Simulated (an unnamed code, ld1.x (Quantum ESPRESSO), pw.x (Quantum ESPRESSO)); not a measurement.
From atom to crystal: RRKJ potential for Pt (Z = 78)

ld1.x (Quantum ESPRESSO) 7.5 input, shortened:

```
&input
   title='Pt', zed=78., rel=1, dft='PBESOL', iswitch=3,
   config='[Xe] 4f14 5d9 6s0.5 6p0.5'
 /
 &inputp
   pseudotype=2, tm=.false., lloc=0,
   nlcc=.true.
 /
3
6P  2  1   0.50   0.00  3.55  3.55  0.0
5D  3  2   9.00   0.00  1.60  1.60  0.0
6S  1  0   0.50   0.00  2.05  2.05  0.0
 &test
   configts(1)='5d9 6s0.5 6p0.5'
 /
```

Atomic tests: cutoffs needed: 55 Ry and 70 Ry (the cutoffs (Ry, on a coarse ladder) from which the occupation-weighted sum of valence levels, in a spherical-Bessel basis at the reference potential, stays within 10 and 1 mRy of its value at 400 Ry); ghost test: no extra level below or beside the all-electron valence levels (p, d, s, f tested) (spherical-Bessel basis up to 400 Ry, 20 bohr box); largest excitation error: -61 meV (all-electron minus pseudo) for 5d8 6s0 6p0, out of 7 test configurations.

Crystal test: fcc Pt in pw.x 7.5, no spin, 14³ k-points, Fermi–Dirac smearing 0.01 Ry, cutoffs 85/340 Ry. The reference is all-electron LAPW (unnamed code) with the same functional, mesh and smearing; V0 and B0 come from Birch–Murnaghan fits to the pressures at five volumes. Errors are pseudo minus all-electron; Δ is the rms difference of the E(V) curves that follow from these fits, minima aligned, over ±6 % about the mean V0. Mesh and smearing are coarse, so the numbers serve the comparison and aren't converged zero-temperature values; the lattice is a test structure that the element need not adopt.

All-electron: a0 = 3.920 Å (V0 = 15.06 Å³/atom), B0 = 284.6 GPa.

How far does the potential miss the all-electron equation of state?

mean pressure error (GPa): +8.75; a0 (Å): 3.959; a0 error (%): +0.98; B0 error (%): -4.7; Δ (meV/atom): 27.3. The largest radius (3.55 bohr) exceeds half the bond length (2.62 bohr), so the spheres overlap, which is one possible source of error among others. This is a poor potential for the solid.

```tsv
V (Å³/atom)	P all-electron (GPa)	P pseudo (GPa)
14.299	17.04	27.57
14.676	7.97	17.49
15.052	0.22	8.85
15.428	-6.39	1.49
15.805	-12.01	-4.82
```

At the middle volume, how do free energy and pressure move when the wave cutoff is lowered (ecutrho kept at four times it)?

```json
{"cutoff (Ry)": "38", "shift of F (meV/atom)": "+185.3", "shift of P (GPa)": "-3.93"}
{"cutoff (Ry)": "51", "shift of F (meV/atom)": "+126.5", "shift of P (GPa)": "-3.08"}
{"cutoff (Ry)": "68", "shift of F (meV/atom)": "+8.3", "shift of P (GPa)": "-1.23"}
```

Input at the middle volume:

```
&control
  calculation='scf', prefix='x', pseudo_dir='./', outdir='./tmp', tstress=.true., disk_io='low'
/
&system
  ibrav=0, nat=1, ntyp=1, ecutwfc=85, ecutrho=340, nbnd=12,
  occupations='smearing', smearing='fd', degauss=0.01
/
&electrons
  conv_thr=1e-09, mixing_beta=0.4, electron_maxstep=70
/
ATOMIC_SPECIES
Pt 1.0 Pt.UPF
CELL_PARAMETERS angstrom
  0.00000000 1.95969314 1.95969314
  1.95969314 0.00000000 1.95969314
  1.95969314 1.95969314 0.00000000
ATOMIC_POSITIONS crystal
Pt 0.0000 0.0000 0.0000
K_POINTS automatic
14 14 14 0 0 0
```

```bash
pw.x < Pt.scf.in > Pt.scf.out
```

Lines of the output:

```
Message from routine setup:
     using ibrav=0 with symmetry is DISCOURAGED, use correct ibrav instead
     lattice parameter (alat)  =       5.2372  a.u.
     unit-cell volume          =     101.5759 (a.u.)^3
     number of electrons       =        10.00
     number of Kohn-Sham states=           12
     kinetic-energy cutoff     =      85.0000  Ry
     charge density cutoff     =     340.0000  Ry
     scf convergence threshold =      1.0E-09
     Exchange-correlation= PBESOL
     number of k points=   104  Fermi-Dirac smearing, width (Ry)=  0.0100
     iteration #  1     ecut=    85.00 Ry     beta= 0.40
     total energy              =     -75.07833582 Ry
     estimated scf accuracy    <       0.13976129 Ry
     iteration #  2     ecut=    85.00 Ry     beta= 0.40
     total energy              =     -75.09433620 Ry
     estimated scf accuracy    <       0.00481184 Ry
     iteration #  3     ecut=    85.00 Ry     beta= 0.40
     total energy              =     -75.09529640 Ry
     estimated scf accuracy    <       0.00011792 Ry
     iteration #  4     ecut=    85.00 Ry     beta= 0.40
     total energy              =     -75.09530173 Ry
     estimated scf accuracy    <       0.00000754 Ry
     iteration #  5     ecut=    85.00 Ry     beta= 0.40
     total energy              =     -75.09530267 Ry
     estimated scf accuracy    <       0.00000014 Ry
     iteration #  6     ecut=    85.00 Ry     beta= 0.40
     total energy              =     -75.09530270 Ry
     estimated scf accuracy    <          7.8E-09 Ry
     iteration #  7     ecut=    85.00 Ry     beta= 0.40
     the Fermi energy is    17.7117 ev
!    total energy              =     -75.09530270 Ry
     estimated scf accuracy    <          2.5E-10 Ry
     smearing contrib. (-TS)   =      -0.00653260 Ry
     The total energy is F=E-TS. E is the sum of the following terms:
     one-electron contribution =      17.11242592 Ry
     hartree contribution      =       3.97555229 Ry
     xc contribution           =     -34.27408419 Ry
     ewald contribution        =     -61.90266413 Ry
     convergence has been achieved in   7 iterations
          total   stress  (Ry/bohr**3)                   (kbar)     P=       88.49
```

The run at the middle volume (104 k-points, 7 iterations) took about 21 s on one core of a shared host (Neoverse-N1, 64 threads, 124 GiB, load 53).
